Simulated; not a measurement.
# Bi2O3: the cell at several levels of theory

An exercise on one series of results from a longer session: the logs are not shown, and one member is left open.

The runs shown are made with an electronic-structure code. PAW datasets, plane waves, zero pressure. The cell comes from a prototype generator: it can be a known phase or a hypothetical one. Spin polarisation is off.

### The structure to begin with

This is the cell as the run starts from it, not yet at rest; its lengths are not the crystal's.

The symmetry is P-3m1 (No. 164, trigonal); conventional cell a = 3.660 Å, c = 5.710 Å, 13.25 Å³ an atom. Around Bi lie 7 O at 2.20–2.53 Å; around O lie 6 Bi at 2.53 Å; around O lie 4 Bi at 2.20–2.28 Å.

Structure file:

```cif
data_structure
_symmetry_space_group_name_H-M 'P-3m1'
_symmetry_Int_Tables_number 164
_cell_length_a 3.6602
_cell_length_b 3.6602
_cell_length_c 5.7099
_cell_angle_alpha 90.000
_cell_angle_beta 90.000
_cell_angle_gamma 120.000
_cell_volume 66.25
loop_
_atom_site_label
_atom_site_type_symbol
_atom_site_symmetry_multiplicity
_atom_site_Wyckoff_symbol
_atom_site_fract_x
_atom_site_fract_y
_atom_site_fract_z
_atom_site_occupancy
Bi1 Bi 2 d 0.33333 0.66667 0.24500 1
O1 O 1 a 0.00000 0.00000 0.00000 1
O2 O 2 d 0.33333 0.66667 0.64500 1
```

The first run:

Contents of input.yaml:

```yaml
crystal:
  lattice:
    - [3.6601918, 0.0, 0.0]
    - [-1.8300959, 3.1698190815, 0.0]
    - [0.0, 0.0, 5.709899208]
  atoms:
    - { symbol: Bi, position: [0.3333333333, 0.6666666667, 0.245] }
    - { symbol: Bi, position: [0.6666666667, 0.3333333333, 0.755] }
    - { symbol: O, position: [0.0, 0.0, 0.0] }
    - { symbol: O, position: [0.3333333333, 0.6666666667, 0.645] }
    - { symbol: O, position: [0.6666666667, 0.3333333333, 0.355] }
kpoints:
  mp_grid: { grid: [12, 12, 4] }
hamiltonian:
  xc: pbe
scf:
  occupations: { method: fermi_dirac, width: 0.02 }
relax:
  f_tol: 0.005
  cell: {}
```

Started as:

```console
> dft run input.yaml --threads 2 --pin off --max-ram 20275MiB --backend cpu --events-out ev --progress --plain --runs-dir out
```

Steps of the session up to this table: Relaxation with PBE; Relaxation with r2SCAN; Relaxation with PBEsol; LDA: cell and atoms.

One of the session's tables, all rows but one given; the rest of the session is left out.

```
 level  a (Å)  c (Å)  volume (Å³/atom)
   PBE  3.887  6.039            15.799
r2SCAN  3.861  5.934            15.322
PBEsol  3.847  5.912            15.157
   LDA      ?      ?                 ?
```

Q: Estimate the row for LDA from the others.

The run gave: a (Å): 3.817; c (Å): 5.845; volume (Å³/atom): 14.753. In the column «a (Å)» it is the lowest.

From the start to the first minimum the volume moved by +19.2 %. The volume runs from LDA (least) to PBE (most), a spread of 7.1 %, or 2.3 % in length if all axes shared it alike.

Wall time of the runs with 5 atoms in the input: LDA relaxation, 20 s; PBEsol relaxation, 21 s; PBE relaxation, 29 s; r2SCAN relaxation, 37 s. They ran on 2 threads of AMD EPYC 7R13 (Zen 3). Each time covers all that its run computed. The hosts were shared, and the program was a development build.
